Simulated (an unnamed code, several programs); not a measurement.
YN built on the h-MgO prototype, relaxed with PBE in the unnamed code (plane waves, PAW): the symmetry is P6_3/mmc (No. 194, hexagonal); a = 4.027 Å, c = 4.917 Å in the conventional setting, 17.26 Å³ an atom. Around Y lie 5 N at 2.32–2.46 Å; around N lie 5 Y at 2.32–2.46 Å. The cell was then scaled with its shape and fractional coordinates held, which makes it stiffer than a relaxed compression. Spin-unpolarised throughout. Whether this structure exists isn't addressed.

| V (Å³/atom) | E (meV/atom) |
| --- | --- |
| 16.228 | 27.96 |
| 16.746 | 6.63 |
| 17.264 | 0.00 |
| 18.300 | 22.82 |

(1) Pass a cubic E = c₀ + c₁u + c₂u² + c₃u³, with u = V − 17.134 Å³, through these points.

(2) Where is the minimum, and what bulk modulus follows?

(3) Predict the energy and the pressure at the withheld volume, 17.782 Å³.

## Answers

(1) c₀ = 0.39, c₁ = -6.173, c₂ = 24.594, c₃ = -2.4042 (meV and Å³).

(2) dE/du = 0 at u = +0.128, so V₀ = 17.26 Å³. B = V₀ d²E/dV² = 17.26 × (2c₂ + 6c₃u) = 17.26 × 47.343 = 817 meV/Å³, and 1 meV/Å³ is 0.16022 GPa: 131 GPa. A third-order Birch-Murnaghan fit to all five points gives 17.26 Å³ and 130 GPa.

(3) With u = +0.648: E ≈ 6.06 meV and P = −dE/dV ≈ -3.63 GPa. The run gives 6.00 meV and, from its stress, -3.62 GPa.

Timing: 5 of the runs behind this (PBE single point; inputs of 4 atoms) needed 0.98 to 1.1 s of wall time each (median 1.1 s), on 2 threads of Arm Neoverse V1. Launch command: `dft run input.yaml --threads 2 --pin off --max-ram 2764MiB --backend cpu --events-out ev --progress --plain --runs-dir out`. The hosts were shared with other jobs. The unnamed code was a development build.
